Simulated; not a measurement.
# Notes on KBiF₆

```
Bi K F
1.0
     5.24947    0.09424   -0.00472
     0.09424    5.35830    0.01787
    -0.00906    0.03429   10.23409
Bi K F
2 2 12
Direct
  0.01809 0.00830 0.26350
  0.98954 0.97087 0.75643
  0.50475 0.56839 0.98497
  0.47290 0.50394 0.49115
  0.24858 0.68657 0.24835
  0.73106 0.71911 0.76355
  0.74334 0.31789 0.25753
  0.31958 0.26960 0.73687
  0.32068 0.15435 0.08328
  0.12303 0.70351 0.91031
  0.75588 0.84778 0.09812
  0.86307 0.26610 0.91182
  0.72735 0.12037 0.60779
  0.90003 0.72934 0.36276
  0.26564 0.88808 0.60245
  0.09459 0.30710 0.37782
```

The numbers come from plane-wave PAW DFT: r2SCAN, no spin polarisation, 500 eV, 4×4×2 (shifted by 0.5, 0, 0 steps) k points, fermi-dirac occupations (width 0.1 eV). Nothing was relaxed.

Q: Which orbitals make up the band edges?

A: Within 0.7 eV of the edges, the states project mainly on F p (99 %) below the gap and on F p (72 %) and Bi s (25 %) above it.

Q: Which atom feels the largest force, and which way?

A: The largest is on Bi1: 5.45 eV/Å, components (-0.49, 1.71, -5.15). It makes 135° with the line to a nearest neighbour, F14 at 1.92 Å, pointing away from it.

Q: What is the formation energy?

A: -1.93 eV an atom against the elements' usual phases (free molecules for gases, crystals otherwise, with no correction for O₂ or N₂), so it is bound against them; other compounds may still compete. Relaxing would lower it.

Q: What does the stress say?

A: The pressure is -4.8 GPa (compression positive), so with the atoms held at these fractions the cell would first shrink; the forces are large, so a full relaxation may end otherwise. The principal stresses -7.8, -5.7, -0.8 GPa differ, so its shape would change too.

Q: Metal or insulator? Give the gap.

A: The gap on the k mesh is 0.51 eV; the mesh may miss the band edges, so the true gap of this level can be smaller.

Origin: a known structure type with other elements, at an estimated volume, so it need not be a known compound. Caveats: an odd or shifted mesh can miss the band edges, so this level's true gap may be smaller; no spin-orbit coupling, which can shift this gap by tenths of an eV; atoms or cell far from equilibrium.

Run time: the run behind this (16 atoms in its input) took 2.3 min (wall time) on one thread (processor not recorded). The program was a development build.
